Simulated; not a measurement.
# Converging the field response of a SrTe (001) film, part 3 of 3

Aim: a convergence study of the equivalent conductor thickness of a SrTe (001) film, with the cost of each setting.

Plane-wave DFT, PBE, built-in PAW (the session's first sound run).

So far, equivalent conductor thickness p/(ε₀AE) (Å): step 2 (single point, setting first choice, PBE) 14.5; step 16 (run, box 31.3 Å (run 6), PBE) 14.5; step 17 (single point, box 31.3 Å (run 6), PBE) 14.6; step 18 (single point, box 31.3 Å (run 7), PBE) 14.5; step 19 (LDA) 14.6.

## 20. Single point, box 31.3 Å (run 9)

This step: plane-wave DFT, r2SCAN, built-in PAW.

File input.yaml:

```yaml
crystal:
  lattice:
    - [4.70933116, 0.0, 0.0]
    - [0.0, 4.70933116, 0.0]
    - [0.0, 0.0, 31.32]
  atoms:
    - { symbol: Sr, position: [0.5, 0.5, 0.2873563218] }
    - { symbol: Te, position: [0.0, 0.0, 0.2873563218] }
    - { symbol: Sr, position: [0.0, 0.0, 0.3936781609] }
    - { symbol: Te, position: [0.5, 0.5, 0.3936781609] }
    - { symbol: Sr, position: [0.5, 0.5, 0.5] }
    - { symbol: Te, position: [0.0, 0.0, 0.5] }
    - { symbol: Sr, position: [0.0, 0.0, 0.6063218391] }
    - { symbol: Te, position: [0.5, 0.5, 0.6063218391] }
    - { symbol: Sr, position: [0.5, 0.5, 0.7126436782] }
    - { symbol: Te, position: [0.0, 0.0, 0.7126436782] }
kpoints:
  mp_grid: { grid: [6, 6, 1] }
hamiltonian:
  xc: r2scan
scf:
  occupations: { method: fixed }
  convergence: { dr2_threshold: 1.0e-10 }
efield:
  axis: 3
  dipole_correction: true
  ramp_position: 0.97
  ramp_width: 0.06
  amplitude: 0.1
output:
  write_potential: true
  write_density: true
  volumetric_format: npy
```

Started as:

```
dft run input.yaml --threads 4 --pin off --max-ram 6144MiB --backend cpu --events-out ev --progress --plain --runs-dir out
```

Numbers of over 12 decimals in the logs are rounded to 6 here.

The program printed:

```text
[...]
Crystal: 10 atoms, lattice volume = 694.609 Å³
Basis set: ecut = 500 eV, 17619 PW (Γ), exchange–correlation on 144×144×960 points (64 copies of the dense FFT grid, shifted against one another)
Bands: 78, of which v1, the nominal top of the filled ones, is band 65 counted from 1 (64 counted from 0)
Symmetry: 8 space group operations
k-points: 10 of 36
[...]
k-point 0: bands = [... 61 lower, 1.2659, 1.2659, 1.4616, 1.4616, 3.6405, 3.8697, 4.1918, 4.4534, ... 9 higher]
  k-point 1: bands = [... 61 lower, 0.9076, 1.0357, 1.1457, 1.2062, 4.2151, 4.4155, 4.6097, 4.7316, ... 9 higher]
  k-point 2: bands = [... 61 lower, 0.6446, 0.6670, 0.7903, 0.8385, 4.8685, 5.2044, 5.4202, 5.4986, ... 9 higher]
  k-point 9: bands = [... 61 lower, 0.6190, 0.6190, 0.7325, 0.9989, 3.8379, 3.8379, 4.5321, 4.5321, ... 9 higher]
[key lines of the parts left out:]
SCF converged after 11 iterations
Free energy (F): -52769.173596 eV
Fermi energy:    1.461602 eV
Dipole field:    D = 0.045392 V/Å  (p = 0.174243 e·Å, saw-weighted, corrected)
```

Run time: 50 s. Hardware: 4 threads of Arm Neoverse V1, shared host; peak memory 2.7 GiB.

The dipole corresponds to a conductor 14.217 Å thick, -2.21 % from the first choice, at 2.1 times its CPU time.

## 21. Single point, box 31.3 Å (run 10)

This step: plane-wave DFT, PBE, norm-conserving.

Edit input.yaml of step 20 so:

```diff
@@ -19,3 +19,4 @@
 hamiltonian:
-  xc: r2scan
+  xc: pbe
+  pseudopotentials: { kind: nc }
 scf:
```

The program printed:

```text
[...]
Crystal: 10 atoms, lattice volume = 694.609 Å³
Basis set: ecut = 1120 eV, 59119 PW (Γ)
Bands: 78, of which v1, the nominal top of the filled ones, is band 65 counted from 1 (64 counted from 0)
Symmetry: 8 space group operations
k-points: 10 of 36
[...]
k-point 0: bands = [... 61 lower, 1.5234, 1.5234, 1.7111, 1.7111, 3.4943, 3.7077, 4.0140, 4.1199, ... 9 higher]
  k-point 1: bands = [... 61 lower, 1.1508, 1.2875, 1.3909, 1.4470, 4.0481, 4.2258, 4.3579, 4.5156, ... 9 higher]
  k-point 2: bands = [... 61 lower, 0.8935, 0.9217, 1.0268, 1.0813, 4.6173, 4.9227, 5.1947, 5.2498, ... 9 higher]
  k-point 9: bands = [... 61 lower, 0.8857, 0.8857, 0.9990, 1.2540, 3.6890, 3.6890, 4.3593, 4.3593, ... 9 higher]
[key lines of the parts left out:]
SCF converged after 13 iterations
Free energy (F): -19491.876496 eV
Fermi energy:    1.711122 eV
Dipole field:    D = 0.046425 V/Å  (p = 0.178209 e·Å, saw-weighted, corrected)
```

Elapsed: 2.2 min, on 4 threads; peak memory 4.5 GiB.

The dipole corresponds to a conductor 14.540 Å thick, +0.01 % from the first choice, at 5.5 times its CPU time.

## 22. Single point, box 31.3 Å (run 11)

This step: plane-wave DFT, PBE, JTH PAW.

Edit input.yaml of step 21 so:

```diff
@@ -20,3 +20,3 @@
   xc: pbe
-  pseudopotentials: { kind: nc }
+  pseudopotentials: { kind: paw, source: jth }
 scf:
```

The program printed:

```text
[...]
k-point 0: bands = [... 36 lower, 0.8152, 0.8152, 1.0036, 1.0036, 2.7670, 2.9810, 3.2894, 3.4106, ... 6 higher]
  k-point 1: bands = [... 36 lower, 0.4445, 0.5796, 0.6842, 0.7388, 3.3289, 3.5076, 3.6447, 3.7997, ... 6 higher]
  k-point 2: bands = [... 36 lower, 0.1876, 0.2162, 0.3186, 0.3746, 3.9056, 4.2110, 4.4909, 4.5435, ... 6 higher]
  k-point 9: bands = [... 36 lower, 0.1788, 0.1788, 0.2936, 0.5486, 2.9645, 2.9645, 3.6424, 3.6424, ... 6 higher]
[key lines of the parts left out:]
SCF converged after 13 iterations
Free energy (F): -42388.126679 eV
Fermi energy:    1.003553 eV
Dipole field:    D = 0.046461 V/Å  (p = 0.178347 e·Å, saw-weighted, corrected)
```

Wall time 31 s (4 threads); peak memory 2.1 GiB; 2 min of CPU time.

The dipole corresponds to a conductor 14.552 Å thick, +0.09 % from the first choice, at 1.3 times its CPU time.

## 23. Side by side

Times are for 4 threads of Arm Neoverse V1, shared host. The runs compared:

| no. | setting | equivalent conductor thickness p/(ε₀AE) (Å) | time | memory (GiB) |
| --- | --- | --- | --- | --- |
| 1 | first choice | 14.54 | 25 s | 1.5 |
| 2 | cutoff 250 eV | 14.54 | 11 s | 0.84 |
| 3 | cutoff 330 eV | 14.54 | 17 s | 1.1 |
| 4 | cutoff 600 eV | 14.54 | 44 s | 2.4 |
| 5 | mesh 1x1 | 16.19 | 2.1 s | 0.53 |
| 6 | mesh 2x2 | 14.77 | 4.1 s | 1.0 |
| 7 | mesh 3x3 | 14.57 | 7.7 s | 0.97 |
| 8 | mesh 12x12 | 14.54 | 76 s | 2.2 |
| 9 | vacuum 10 Å | 14.48 | 18 s | 1.2 |
| 10 | vacuum 14 Å | 14.54 | 20 s | 1.4 |
| 11 | vacuum 26 Å | 14.54 | 31 s | 1.8 |
| 12 | field 0.005 V/Å | 14.54 | 23 s | 1.5 |
| 13 | field 0.03 V/Å | 14.54 | 23 s | 1.5 |
| 14 | field 0.3 V/Å | 14.55 | 24 s | 1.5 |
| 15 | SCF threshold 1e-04 eV | 14.53 | 22 s | 1.5 |
| 16 | SCF threshold 1e-06 eV | 14.55 | 22 s | 1.5 |
| 17 | SCF threshold 1e-08 eV | 14.54 | 23 s | 1.5 |
| 18 | LDA, built-in PAW (420 eV) | 14.58 | 24 s | 1.5 |
| 19 | r2SCAN, built-in PAW (500 eV) | 14.22 | 50 s | 2.7 |
| 20 | PBE, norm-conserving (1120 eV) | 14.54 | 2.2 min | 4.5 |
| 21 | PBE, JTH PAW (690 eV) | 14.55 | 31 s | 2.1 |

## 24. Results

```
equivalent conductor thickness, first choice                : 14.54 Å
equivalent conductor thickness, cutoff 600 eV               : 14.54 Å
equivalent conductor thickness, mesh 1x1                    : 16.19 Å
equivalent conductor thickness, mesh 2x2                    : 14.77 Å
equivalent conductor thickness, vacuum 26 Å                 : 14.54 Å
equivalent conductor thickness, LDA, built-in PAW (420 eV)    : 14.58 Å
equivalent conductor thickness, r2SCAN, built-in PAW (500 eV) : 14.22 Å
```

The first choice gives 14.54 Å. Numerical settings off by more than 1 % against it: mesh 1x1 (+11.4 %) and mesh 2x2 (+1.6 %). The cheapest single change that stays within 0.5 % is mesh 3x3, at 31 % of the CPU time. Functionals and files move it by +0.3 % (LDA, built-in PAW (420 eV)), -2.2 % (r2SCAN, built-in PAW (500 eV)), under 0.1 % (PBE, norm-conserving (1120 eV)) and +0.1 % (PBE, JTH PAW (690 eV)). The film is symmetric and its atoms are held, so the dipole is the electronic response to the field alone. Times of a few seconds on a shared host rank the settings only roughly. In 1 run of the series (vacuum 10 Å) the program warns that electrons reach the sawtooth's ramp, which makes dipole and work function less sure.

[Logs are printed without paths, hosts, clocks, repeated set-up lines and the standing remarks that a program may print on its own settings, such as how far it seeks lower states.]

[Hosts, paths, dates, database ids (printed as entryN), source tags and the programs' standing remarks are cut or masked in the printed files.]

[Maps of the electrostatic potential energy from the program leave out the sawtooth potential of an applied field or a dipole correction, so their vacuum need not be flat; planar profiles and work functions include it.]
